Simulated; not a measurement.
Relaxed sheet of TiSO (a trial structure of the 1H type), cell area A = 8.184 Å²:

```xyz
3
Lattice="3.0741 0.0000 0.0000 -1.5371 2.6623 0.0000 0.0000 0.0000 32.0000" Properties=species:S:1:pos:R:3 pbc="T T F"
Ti    0.0000    0.0000   16.2588
O     0.0000    1.7748   17.1705
S     0.0000    1.7748   14.5707
```

Level of theory: DFT PBE+D3(BJ), scalar-relativistic, plane waves, PAW. Cutoff 420 eV; k points 12×12×1 on the computed 3-atom cell (Γ-centred); Gaussian smearing, width 0.02 eV; no spin polarisation. The sheet is isolated along c (Coulomb cut-off).

Under strain along x with y held, atoms relaxed, stress positive in compression; ΔE is the free energy at this smearing, of which the stress is the derivative:

| strain (%) | σxx (N/m) | σyy (N/m) | ΔE (meV/cell) | thickness (Å) |
| --- | --- | --- | --- | --- |
| -2 | 2.896 | 0.966 | 14.50 | 2.613 |
| +2 | -2.642 | -0.948 | 13.83 | 2.588 |

Question: Which in-plane elastic constants follow from the stresses?

Answer: Central differences over Δε = 0.04 give C11 = 138.5 N/m from the stress along the strain and C12 = 47.8 N/m from the stress across it. The sheet is hexagonal, so C22 = C11: Poisson's ratio is C12/C11 = 0.35, Young's modulus (C11² − C12²)/C11 = 122 N/m and the shear modulus (C11 − C12)/2 = 45.3 N/m.

Question: Do the energies agree?

Answer: The second difference [ΔE(−ε) + ΔE(+ε)]/(A·ε²) = (14.50 + 13.83) meV/(8.184 Å² × 0.0004) × 16.02 N/m per eV/Å² = 138.6 N/m should equal C11 = 138.5 N/m; they differ by 0.1 %, so the two routes agree. The stress in compression and in tension differ in size because of the third-order constants.

Question: The unstrained thickness between the outer atoms is 2.600 Å. How does it respond?

Answer: d ln t/dε = (2.588 − 2.613)/(2.600 × 0.04) = -0.24: the sheet thins as it is stretched, as its bonds turn towards the plane.

Wall-clock times with 3 atoms in the input, where recorded: PBE+D3(BJ) cell relaxation, 13 s; PBE+D3(BJ) relaxation (3 runs), 50 to 63 s each. They ran on 2 threads (processor not recorded). Launch command: `dft run input.yaml --threads 2 --pin off --max-ram 6144MiB --backend cpu --events-out ev --progress --plain --runs-dir out`. The times give a sense of scale, and aren't a controlled comparison. The program was a development build.
